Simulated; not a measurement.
# GaN (F-43m): phonon calculation by linear response from a Python script

What are the phonon frequencies of GaN (F-43m)? The task is a phonon calculation by linear response, for GaN (F-43m).

All numbers are computed with an electronic-structure code, driven from Python. Level of theory: DFT PBEsol, plane waves, PAW.

**Measured values to compare with.**

From a printed reference work, textbook, for a bulk crystal of GaN at 0 K: band gap 3.299 eV (direct).

How close the calculation comes is told below.

### Step 1. The structure

It takes space group F-43m (No. 216, cubic). Conventional cell: a = 4.507 Å, b = 4.507 Å, c = 4.507 Å, α = 90.00°, β = 90.00°, γ = 90.00°. Ga (site symmetry -43m) is surrounded by 4 N at 1.95 Å. N (site symmetry -43m) is surrounded by 4 Ga at 1.95 Å.

The script reads gan.extxyz:

```xyz
2
Lattice="0.0 2.25350061 2.25350061 2.25350061 0.0 2.25350061 2.25350061 2.25350061 0.0" Properties=species:S:1:pos:R:3 pbc="T T T"
Ga    0.00000000    0.00000000    0.00000000
N     3.38025091    3.38025091    3.38025091
```

### Step 2. Script

Contents of dfpt_gan.py:

```python
from pathlib import Path

import dft
import numpy as np

xtal = dft.Crystal.from_extxyz("gan.extxyz")

base = (
    xtal.calculation()
    .functional("pbesol")
    .pseudopotentials("paw")
    .occupations(dft.OccupationsMethod.FERMI_DIRAC, width=0.02)
    .kpoints(8, 8, 8)
    .phonons("dfpt", points=[(0, 0, 0), (0, 0, 0.5)])
)
outcome = base.run(threads=1, pin="off", runs_dir="runs")
ph = outcome.phonons

for q in ph.qpoints:
    thz = np.asarray(q.omega_inv_cm) / 33.35641
    print("q = ({:.2f}, {:.2f}, {:.2f})".format(*q.q_frac), np.round(thz, 2) + 0.0, "THz")
```

### Step 3. The input behind the calls

The package turns the script's settings into the engine's input:

```yaml
crystal:
  lattice:
    - [0.0, 2.25350061, 2.25350061]
    - [2.25350061, 0.0, 2.25350061]
    - [2.25350061, 2.25350061, 0.0]
  atoms:
    - { symbol: Ga, position: [0.0, 0.0, 0.0] }
    - { symbol: "N", position: [0.7499999988906149, 0.7499999988906149, 0.7499999988906149] }
kpoints:
  mp_grid:
    grid: [8, 8, 8]
hamiltonian:
  xc: pbesol
  pseudopotentials:
    kind: paw
scf:
  occupations:
    method: fermi_dirac
    width: 0.02
phonons:
  method: dfpt
  qpoints:
    - [0.0, 0.0, 0.0]
    - [0.0, 0.0, 0.5]
```

### Step 4. Launch

On the command line:

```console
> python dfpt_gan.py
```

Standard output:

```text
DeckWarning: basis.ecutwfc = 420 eV, auto-derived from the records' recommended cutoffs: set by Ga (normal level)
q = (0.00, 0.00, 0.00) [ 0.    0.    0.   15.95 15.95 15.95] THz
q = (0.00, 0.00, 0.50) [ 4.03  4.03  9.92 16.63 16.63 20.18] THz
```

(Warnings from the package without file and line.)

It took 8.1 s on 1 thread of Intel Xeon 6975P-C (Granite Rapids), shared host; peak memory 0.66 GiB.

### Step 5. What the engine kept of the run

The report of the run holds:

```
                                                                  item        value
                                                     SCF cycles in all            7
                                                       k-points solved           29
                                                           plane waves          459
                                                                 bands           13
                                                     valence electrons           18
                                                      free energy (eV)  -4122.83416
                                                      Fermi level (eV)       10.353
lowest empty less highest filled level on the mesh, by band count (eV)        1.664
```

### Step 6. The modes

Frequencies in cm⁻¹ (negative: imaginary):

| q | frequencies |
| --- | --- |
| 0.000 0.000 0.000 | 0 0 0 532 532 532 |
| 0.000 0.000 0.500 | 134 134 331 555 555 673 |

### Step 7. What came out

| quantity | value |
| --- | --- |
| free energy | -4122.8342 eV (-2061.4171 eV/atom) |
| gap on the mesh | 1.66 eV |
| highest frequency | 673 cm⁻¹ |
| imaginary modes at these points | none |

The long-range field of a polar crystal is left out, so longitudinal optical modes near Γ lie too low. No mode at these points is imaginary. The highest lies at 673 cm⁻¹ (20.2 THz). On the mesh the gap is 1.66 eV; the true edges may lie between its points. Measured gap of GaN: 3.299 eV (direct; 0 K; a printed reference work, textbook). This calculation gives 1.66 eV (-49.5 %). Semilocal functionals underestimate gaps, which is the main cause of such a shortfall; excitons and temperature, left out, lower measured gaps and so can't explain it. Caveats:
- The cell isn't relaxed first, so the values belong to this volume.
- No non-analytic term is added, so at the zone centre the longitudinal optical modes of a polar crystal aren't split off.
- The structure comes from a database of computed cells and needn't be a stable or known phase.
- The structure is taken as given; imaginary modes can come from an unrelaxed or unstable start.
